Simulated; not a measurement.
**Structures of Al$_{3}$Au: which is lowest?**

Plane-wave DFT with scalar-relativistic PAW potentials, cutoff 420 eV, Γ-centred meshes chosen by cell and gap, Gaussian smearing with energies taken to zero width. Every cell was relaxed (cell and atoms) in a run of its own, within the symmetry of its start. Functional: PBE.

Relaxed structures (starts from databases or built by putting these elements on another compound's sites):
A. Fm-3m, 4 atoms in the computed cell, a = 6.514 Å; sites (symmetry × multiplicity) Al -43m × 8 + m-3m × 4, Au m-3m × 4; start: built
B. P6_3/mmc, 8 atoms in the computed cell, a = 5.745 Å, c = 4.715 Å; sites (symmetry × multiplicity) Al mm2 × 6, Au -6m2 × 2; start: built
C. Pm-3m, 4 atoms in the computed cell, a = 4.056 Å; sites (symmetry × multiplicity) Al 4/mm.m × 3, Au m-3m × 1; start: built

Rank them by energy. Could pressure change the order?

```csv
structure,group,E − E(lowest) (meV/atom),V (Å³/atom),gap on mesh (eV)
C,Pm-3m,0.0,16.68,0.00
B,P6_3/mmc,63,16.85,0.00
A,Fm-3m,111,17.27,0.00
```

C is lowest, 63 meV/atom under B. The lowest is also the densest of these, so pressure wouldn't bring one of the others in at first order. Other structures may lie lower than all of these, and vibrations aren't counted.

Spin-orbit coupling is left out, which matters for the bands of heavy elements.

Time and hardware: 3 timed runs behind this (PBE cell relaxation; inputs of 4 to 8 atoms) needed 46 s to 3.4 min of wall time each, on one thread of Arm Neoverse N1. Launch command: `dft run input.yaml --threads 1 --pin off --max-ram 2560MiB --backend cpu --events-out ev --progress --plain --runs-dir out`. The hosts were shared, and the program was a development build.
